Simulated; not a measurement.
This input for LuNi2Si2 (ThCr2Si2-type structure) was spoiled on purpose:

```yaml
crystal:
  lattice:
    - [-1.9426746194, 1.9426746194, 4.7243730462]
    - [1.9426746194, -1.9426746194, 4.7243730462]
    - [1.9426746194, 1.9426746194, -4.7243730462]
  atoms:
    - { symbol: Lu, position: [0.0, 0.0, 0.0] }
    - { symbol: Ni, position: [0.75, 0.25, 0.5], spin: 0.8 }
    - { symbol: Ni, position: [0.25, 0.75, 0.5], spin: 0.8 }
    - { symbol: Si, position: [0.374623686, 0.374623686, 0.0] }
    - { symbol: Si, position: [0.625376314, 0.625376314, 0.0] }
basis:
  ecutwfc: 500
  ecutrho_ratio: 4
kpoints:
  mp_grid: { grid: [1, 1, 1] }
hamiltonian:
  xc: r2scan
scf:
  occupations: { method: gaussian, width: 0.05 }
  max_iter: 80
output:
  forces: true
  stress: true
magnetization:
  spin_polarized: true
```

Launched as:
```sh
dft run input.yaml --threads 4 --pin off --max-ram 8192MiB --backend cpu --events-out ev --progress --plain --runs-dir out
```

What the program printed:

SCF trace (energy estimate counted from the last row):
| iteration | ΔE (eV) | density residual (eV) | M (μB) |
| --- | --- | --- | --- |
| 1 | -1.226 | 1.82e1 | 1.000 |
| 2 | 3.742 | 1.27e0 | 0.981 |
| 3 | 2.645 | 7.21e-1 | 0.965 |
| 4 | 1.097 | 9.65e-1 | 0.314 |
| 5 | 1.106 | 7.92e-1 | 0.150 |
| 6 | 1.035 | 6.41e-1 | -0.397 |
| 7 | 0.992 | 1.08e0 | -0.729 |
| 8 | 0.560 | 7.73e-1 | -0.975 |
| 9 | 0.027 | 1.80e-1 | -1.000 |
| 10 | 4.9e-03 | 7.32e-2 | -1.000 |
| 11 | 5.0e-03 | 3.23e-2 | -1.000 |
| … | … | … | … |
| 20 | 0.000 | 7.56e-8 | -1.000 |
| 21 | 0.000 | 1.39e-8 | -1.000 |
| 22 | 0.000 | 1.01e-8 | -1.000 |
| 23 | 0.000 | 5.17e-9 | -1.000 |

```
SCF 1 converged in 23 iterations: F = -27712.362509 eV  dr2 = 5.17e-9
SCF converged after 23 iterations
Magnetization: -1.0000 μB (34.0000 up, 35.0000 down)
Absolute magnetization: 1.2197 μB (∫|ρ↑−ρ↓|, with the PAW one-centre terms)
Per-site moments (μB) at R_I (Å): [(-0.34886, 1.23415), (0.01114, 0.93707), (0.01114, 0.93707), (0.00264, 0.93707), (0.00264, 0.93707)]
Free energy (F): -27712.362509 eV
E sigma→0 (E₀):  -27712.362509 eV
Fermi energy:    15.277165 eV
--- Forces (eV/Å), atoms counted from 1 ---
  atom   1  Lu     0.00000000     0.00000000     0.00000000
  atom   2  Ni     0.00000000     0.00000000     0.00000000
  atom   3  Ni     0.00000000     0.00000000     0.00000000
  atom   4  Si     0.00000000     0.00000000    -4.25493623
  atom   5  Si     0.00000000     0.00000000     4.25493623
--- Stress (GPa, compression-positive) ---
        0.426157       0.000000       0.000000
        0.000000       0.426157       0.000000
        0.000000       0.000000       9.036907
  P = ⅓ Tr σ = 3.2964 GPa (32.964 kbar)
```

**Question.** What is wrong with it?

**Answer.** One k-point for a small cell. Against the sound input: kpoints.mp_grid.grid: [10, 10, 10] → [1, 1, 1] (the cap on iterations is only a precaution).

The run converged all the same, so nothing but a comparison shows the fault. Its energy lies 859 meV/atom from the sound one. It ran for 4 s on 4 threads of Arm Neoverse V1, with other jobs on the host, peak memory 0.63 GiB. The run before the change (r²SCAN, 500 eV, 10×10×10 mesh) gave:

```tsv
run	P (GPa)	gap on the mesh (eV)	cell moment (μB)	largest force component (eV/Å)
sound	-0.1	metal	0.17	0.005
spoiled	3.3	0.85	-1.00	4.255
```

The two runs also differ in their start: the sound one had the moments 0.00, 0.07, 0.07, 0.00, 0.00 μB typed, and went on from the state of an earlier run.

The start was a prototype's sites filled with these elements; the Crystallography Open Database holds the compound in this structure.

Of that run: The run wasn't fully tested for a lower electronic state. So small a moment in a metal hangs on mesh and smearing, and semilocal functionals can overstate it, so the real crystal may have none.
